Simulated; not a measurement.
# A strain series on Li2O (antifluorite): epitaxial in the xy plane

Li2O (antifluorite), relaxed with r2SCAN, then strained (epitaxial in the xy plane; changes of length per length, axes as in the cell below) with the atoms relaxed again within the symmetry that is left. It is cubic, Fm-3m (No. 225); a = 4.573 Å in the conventional setting, 7.97 Å³ an atom. Around O lie 8 Li at 1.98 Å; around Li lie 4 O at 1.98 Å. No spin polarisation and no zero-point or thermal motion.

```
CELL_PARAMETERS angstrom
0.00000 2.28637 2.28637
2.28637 0.00000 2.28637
2.28637 2.28637 0.00000
ATOMIC_POSITIONS crystal
O 0.00000 0.00000 0.00000
Li 0.25000 0.25000 0.25000
Li 0.75000 0.75000 0.75000
```

Gaps are the least over each mesh (PBE 10×10×10, r2SCAN 10×10×10, HSE06 6×6×6 when unstrained) and the special points, which keep their unstrained names; stress is the change from the unstrained cell, compression positive.

```csv
strain (%),free normal strain (%),"gap, PBE (eV)","gap, r2SCAN (eV)","gap, HSE06 (eV)","edges, HSE06","in-plane stress, r2SCAN (GPa)","energy rise, r2SCAN (meV/atom)"
-2.31,+0.51,5.065,5.790,6.685,Γ → X,+5.91,6.5
0.0,0.00,5.050,5.767,6.654,Γ → X,0.00,0.0
+1.5,-0.27,4.930,5.640,6.520,Γ → X,-3.36,2.6
+4.86,-0.74,4.699,5.399,6.262,Γ → X,-9.67,25.4
```

Between zero and the nearest strains the slope of the HSE06 gap against strain is -0.013 eV per percent for negative and -0.089 for positive strain.

The meshes of the hybrids are coarse, so their gaps aren't converged to the digits shown.

Wall times with 3 atoms in the input: PBE single point (4 runs), 0.76 to 1.8 s each; r2SCAN single point (4 runs), 1.6 to 3.4 s each; HSE06 single point (4 runs), 11 to 34 s each. They ran on 2 to 4 threads (processor not recorded). The times give a sense of scale, and aren't a controlled comparison. The program was a development build.
